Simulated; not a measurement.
Forms of Sn₄Se₃: one energy to predict

The calculation used an electronic-structure code, DFT PBE, scalar-relativistic, plane waves, PAW. All cells share a 420 eV cutoff and Γ-centred k meshes spaced about 0.3 Å⁻¹ or finer (0.25 for metals, 2π included). No spin polarisation.

Temperature and zero-point effects are left out. Rows are sorted by volume; energies count from the lowest form computed. Coordination counts Se atoms around Sn (those within 1.25 times the shortest such distance or 1.15 times the sum of covalent radii; a plus sign parts nearer from farther groups; the shortest distance is added where it exceeds 1.18 times the sum of covalent radii; a slash parts the counts of unlike sites).

```csv
row,form,source,atoms,coordination,V (Å³/atom),gap on mesh (eV),ΔE (meV/atom)
1,I-43d,invented,14,Sn 3+3,27.3,0,123
2,R-3m,invented,7,Sn 3/6,27.6,0,?
3,P4/nmm,invented,14,Sn 4 from 4.0 Å/5/5+1,28.5,0,0
4,Pm-3m,invented,7,Sn 4/6,30.6,0,115
5,P-43m,invented,7,Sn 3,31.2,0,107
```

The cell of row 2:

```cif
data_structure
_symmetry_space_group_name_H-M 'R-3m:H'
_symmetry_Int_Tables_number 166
_cell_length_a 4.0528
_cell_length_b 4.0528
_cell_length_c 40.8067
_cell_angle_alpha 90.000
_cell_angle_beta 90.000
_cell_angle_gamma 120.000
_cell_volume 580.45
loop_
_atom_site_label
_atom_site_type_symbol
_atom_site_symmetry_multiplicity
_atom_site_Wyckoff_symbol
_atom_site_fract_x
_atom_site_fract_y
_atom_site_fract_z
_atom_site_occupancy
Sn1 Sn 6 c 0.33333 0.66667 0.80484 1
Sn2 Sn 6 c 0.00000 0.00000 0.71260 1
Se1 Se 6 c 0.66667 0.33333 0.75905 1
Se2 Se 3 a 0.00000 0.00000 0.00000 1
```

Task: Estimate the missing energy, and say where the row ranks.

Result: 47 meV/atom, which puts it above row 3 and below row 5. Counting Se atoms around Sn, row 2 has Sn 3/6 and the lowest form (row 3) has Sn 4 from 4.0 Å/5/5+1.

An observed structure of this formula, if there is one, may be missing.

Cells relaxed within their symmetry can be saddle points. Some types were kept out of the candidates beforehand, so the set may lack a known form.

The estimate places the R-3m form 47 meV/atom above P4/nmm and well below the other three. Its cell is a stack of rock-salt-like Sn–Se layers in which two tin layers meet face to face. The inner tin has six Se neighbours, while the outer has three on one side and long, probably weak Sn–Sn contacts on the other. This suits the electron count: selenide ions cannot take up all the electrons that Sn(II) would release, so the surplus stays in Sn 5p states, consistent with the zero gaps.

P4/nmm seems to go further. One tin site has no Se within bonding range, while the others keep surroundings closer to those in SnSe, which suggests partial separation into tin-like and SnSe-like regions. Neither volume nor Se coordination alone orders the energies: the densest form is the highest, and Pm-3m lies above P-43m despite its higher coordination. The ranking doesn't show whether any form would survive against decomposition into SnSe and tin, the expected outcome at this composition.

Cost: 10 of the runs behind this (PBE cell relaxation; inputs of 7 to 14 atoms) needed 43 s to 24 min of wall time each (median 3.6 min), on one thread of Intel Xeon at 2.5 GHz (Skylake/Cascade Lake). Launch command: `dft run input.yaml --threads 1 --pin off --max-ram 2560MiB --backend cpu --events-out ev --progress --plain --runs-dir out`. The hosts were shared with other jobs. The program was a development build.
